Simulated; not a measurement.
Level of theory: DFT PBE, scalar-relativistic, plane waves, PAW. All cells share a 420 eV cutoff and Γ-centred k meshes spaced about 0.3 Å⁻¹ or finer (0.25 for metals, 2π included). No spin polarisation in the final relaxations.

These are static total energies at zero pressure. All come from trial cells, and lower structures may exist.

Question: Order these relaxed structures of Zn₂CdSe₃ by energy, lowest first, with the energy over the lowest of them.
A.

```cif
data_structure
_symmetry_space_group_name_H-M 'P3m1'
_symmetry_Int_Tables_number 156
_cell_length_a 4.1536
_cell_length_b 4.1536
_cell_length_c 10.2543
_cell_angle_alpha 90.000
_cell_angle_beta 90.000
_cell_angle_gamma 120.000
_cell_volume 153.21
loop_
_atom_site_label
_atom_site_type_symbol
_atom_site_symmetry_multiplicity
_atom_site_Wyckoff_symbol
_atom_site_fract_x
_atom_site_fract_y
_atom_site_fract_z
_atom_site_occupancy
Zn1 Zn 1 b 0.33333 0.66667 0.34080 1
Zn2 Zn 1 c 0.66667 0.33333 0.65844 1
Cd1 Cd 1 a 0.00000 0.00000 0.00423 1
Se1 Se 1 a 0.00000 0.00000 0.26421 1
Se2 Se 1 c 0.66667 0.33333 0.89955 1
Se3 Se 1 b 0.33333 0.66667 0.58276 1
```

B.

```cif
data_structure
_symmetry_space_group_name_H-M 'Cmc2_1'
_symmetry_Int_Tables_number 36
_cell_length_a 12.4694
_cell_length_b 7.2038
_cell_length_c 6.7996
_cell_angle_alpha 90.000
_cell_angle_beta 90.000
_cell_angle_gamma 90.000
_cell_volume 610.79
loop_
_atom_site_label
_atom_site_type_symbol
_atom_site_symmetry_multiplicity
_atom_site_Wyckoff_symbol
_atom_site_fract_x
_atom_site_fract_y
_atom_site_fract_z
_atom_site_occupancy
Zn1 Zn 8 b 0.33046 0.16357 0.00014 1
Cd1 Cd 4 a 0.50000 0.67250 0.00054 1
Se1 Se 8 b 0.67651 0.84275 0.13369 1
Se2 Se 4 a 0.50000 0.31424 0.10681 1
```

Answer: B (0 meV/atom), A (16 meV/atom). Forms: B Zn and Cd ordered on wurtzite sites, Cmc2_1; A Zn and Cd ordered on zinc blende sites, P3m1. Counting Se atoms around Cd and Zn (those within 1.25 times the shortest such distance or 1.15 times the sum of covalent radii): B has Zn 4, Cd 4; A has Zn 4, Cd 4.

With atoms moved at random, Cmc2_1 came back. Without a clear test, and held by symmetry: P3m1.

Some candidate types were left out of the draw beforehand, so a known form may be missing.

Time and hardware: 4 of the runs behind this (PBE cell relaxation; inputs of 6 to 12 atoms) took 67 s to 14 min of wall time each, on one thread of Intel Xeon at 2.5 GHz (Skylake/Cascade Lake). Launch command: `dft run input.yaml --threads 1 --pin off --max-ram 2560MiB --backend cpu --events-out ev --progress --plain --runs-dir out`. The hosts were shared, and the program was a development build.
